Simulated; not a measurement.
Theory: DFT PBE, scalar-relativistic, plane waves, PAW. Cutoff 420 eV, Γ-centred meshes of about 0.25 Å⁻¹ or finer for metals and 0.3 Å⁻¹ for insulators (2π included), Gaussian smearing. No spin polarisation.

Relaxed structures of Sc2F3, with energies over the first row. Coordination counts F atoms around Sc (those within 1.25 times the shortest such distance or 1.15 times the sum of covalent radii; a plus sign parts nearer from farther groups).

```json
{"#": "1", "form": "Cmmm", "sites": "Sc 4e; F 4f, 2a", "V (Å³/atom)": "16.5", "coordination": "Sc 2+2", "ΔE (meV/atom)": "0"}
{"#": "2", "form": "P4_2/n", "sites": "Sc 4e; F 4d, 2a", "V (Å³/atom)": "15.3", "coordination": "Sc 4", "ΔE (meV/atom)": "29"}
```

A further structure, relaxed alike:

```yaml
crystal:
  lattice:
    - [6.11591, -1.64803, 0.00000]
    - [6.11591, 1.64803, 0.00000]
    - [-3.60630, 0.00000, 7.23385]
  atoms:
    - { symbol: Sc, position: [0.64079, 0.64079, 0.30052] }
    - { symbol: Sc, position: [0.35921, 0.35921, 0.69948] }
    - { symbol: Sc, position: [0.90345, 0.90345, 0.06108] }
    - { symbol: Sc, position: [0.09655, 0.09655, 0.93892] }
    - { symbol: F, position: [0.16923, 0.16923, 0.50991] }
    - { symbol: F, position: [0.83077, 0.83077, 0.49009] }
    - { symbol: F, position: [0.45608, 0.45608, 0.25652] }
    - { symbol: F, position: [0.27819, 0.27819, 0.89336] }
    - { symbol: F, position: [0.54392, 0.54392, 0.74348] }
    - { symbol: F, position: [0.72181, 0.72181, 0.10664] }
```

Task: Place it among the others.

Result: It is the lowest, 259 meV/atom below row 1, with space group C2/m (No. 12) and 14.6 Å³/atom. Counting F atoms around Sc, this cell has Sc 5 and row 1 has Sc 2+2. Sc on its first site has 5 F at 2.12–2.28 Å; around Sc on its second site lie 4 F at 2.17–2.25 Å, 1 F at 2.41 Å and 1 Sc at 2.94 Å; F on its first site is surrounded by 1 Sc at 2.14 Å and 2 Sc at 2.28 Å; F on its second site has 3 Sc at 2.12–2.17 Å; 1 more site not described.

For metals, differences of a few meV/atom aren't resolved. In Cmmm an odd number of electrons in the primitive cell allows no gap without spin; a larger cell or a magnetic state could open one. A magnetic state wasn't ruled out in cells without spin, among them P4_2/n. Trial moments fell under 0.15 μB along the way in Cmmm; another start might hold them. With atoms moved at random, the further cell came back. Row 1 and row 2 had no clear such test and can be saddle points. Some candidate types were left out of the draw beforehand, so a known form may be missing.

Wall time of the runs with 5 to 10 atoms in the input, where recorded: PBE single point (4 runs), 12 to 29 s each; PBE cell relaxation (3 runs), 80 s to 3.6 min each. They ran on one thread of Arm Neoverse V2. Launch command: `dft run input.yaml --threads 1 --pin off --max-ram 2560MiB --backend cpu --events-out ev --progress --plain --runs-dir out`. Each time covers all that its run computed. The hosts were shared, so the times are rough. The program was a development build.
